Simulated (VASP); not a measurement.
Set up this calculation in VASP 6.6.1, as the native input.

```
Task                   : relaxation of cell and atoms
Functional             : PBEsol
Potentials or basis    : VASP PAW PBE potentials, release 64 (Ti_sv, O)
Cutoff                 : 600 eV
k mesh                 : 8 × 8 × 8
Occupations            : methfessel-paxton, width 0.2 eV
Spin                   : no spin polarisation
Further INCAR settings : ALGO = Normal; EDIFF = 1e-06; IBRION = 2; EDIFFG = -0.005; NSW = 60; ISIF = 3
```

The structure of TiO lies in POSCAR:

```
TiO
1.0
    4.6700000000     -2.0710000000      0.0000000000
    4.6700000000      2.0710000000      0.0000000000
   -1.7635559969      0.0000000000      5.5830901162
Ti O
5 5
Direct
    0.0000000000      0.0000000000      0.5000000000
    0.3360000000      0.3360000000      0.1640000000
    0.6640000000      0.6640000000      0.8360000000
    0.3400000000      0.3400000000      0.6666000000
    0.6600000000      0.6600000000      0.3334000000
    0.1810000000      0.1810000000      0.3240000000
    0.8190000000      0.8190000000      0.6760000000
    0.1650000000      0.1650000000      0.8190000000
    0.8350000000      0.8350000000      0.1810000000
    0.5000000000      0.5000000000      0.0000000000
```

The cell was built by a generator and needn't be a form met in nature.

The input as run:

INCAR

```
SYSTEM = TiO
PREC = Accurate ; ENCUT = 600
EDIFF = 1E-6 ; ISMEAR = 1
SIGMA = 0.2 ; LREAL = .False.
LASPH = .True. ; NELM = 80
ALGO = Normal ; ISIF = 3
LWAVE = .False. ; LCHARG = .False.
GGA = PS ; IBRION = 2
NSW = 60 ; EDIFFG = -0.005
KPAR = 8
```

KPOINTS

```
regular mesh
0
Gamma
  8 8 8
  0 0 0
```

Potentials or basis: VASP PAW PBE potentials, release 64 (Ti_sv, O).

Command:

```console
$ cat potpaw_PBE.64/Ti_sv/POTCAR potpaw_PBE.64/O/POTCAR > POTCAR
$ mpirun -np 8 vasp_std > vasp.out
```

It gave:

| Quantity | Value |
| --- | --- |
| Relaxed volume | 10.45 Å³/atom |
| Relaxed cell | a = 5.047 Å, b = 5.047 Å, c = 5.762 Å, α = 105.79°, β = 105.79°, γ = 48.24° |
| Space group after relaxing (to 0.05 Å) | C2/m (No. 12) |
| Energy gained by relaxing | 54.7 meV/atom |
| Ionic steps | 22 |
| Pressure after relaxing | 0.0 GPa |
| Largest force after relaxing | 0.004 eV/Å |
| Band gap on the k mesh | none (metal or under the smearing width) |

Caveat: the PAW data sets were made with another functional, which shifts forces and pressure a little; semilocal functionals often make such compounds metallic where correlation or magnetic order opens a gap, which also shifts bond lengths.

Wall time 44 min on 8 MPI ranks on AMD EPYC 7R13 Processor (Zen 3) (shared host), peak memory 0.88 GiB a rank.
